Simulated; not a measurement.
CrOTe, MoOTe, WOTe: one prototype (Janus 2H monolayer), with Cr, Mo, W on the same site. Each was relaxed with r2SCAN, and the gaps are read on those cells (d direct, i indirect). All cells are spin-unpolarised, without nuclear motion, and some may be hypothetical.

```csv
compound,a (Å),"gap, PBE (eV)","gap, r2SCAN (eV)"
CrOTe,3.068,none (overlap 1.07),none (overlap 1.11)
MoOTe,3.182,0.22 i (Γ → K),0.30 i (Γ → K)
```

**Question.** Fill in the row for WOTe.

**Answer.**
```tsv
compound	a (Å)	gap, PBE (eV)	gap, r2SCAN (eV)
WOTe	3.173	0.73 i (Γ → Γ–M (0.83))	0.86 i (Γ → Γ–M (0.83))
```
Around W lie 3 O at 2.12 Å and 3 Te at 2.68 Å; around O lie 3 W at 2.12 Å; around Te lie 3 W at 2.68 Å and 6 Te at 3.17 Å.

No spin-orbit coupling is included; it can move band edges with weight on the heavy atoms by tenths of an eV.

Overlapping bands make a metal at that level, for which these meshes are coarse; small forces, stresses and energy differences are uncertain.

Where an edge lies off the special points, it is a point of the mesh or the k point where a search put PBE's edge or least direct gap, reused for the other functionals, whose own edges may lie a little apart.

Time and hardware: 8 of the runs behind this (inputs of 3 atoms) took 6.3 to 81 s of wall time each (median 27 s), on 4 threads of Arm Neoverse N1 or Arm Neoverse V2. Of these: PBE band structure (2 runs), 6.3 to 9.3 s each; r2SCAN relaxation (2 runs), 46 to 81 s each. Each time covers all that its run computed. The hosts were shared with other jobs. The program was a development build.
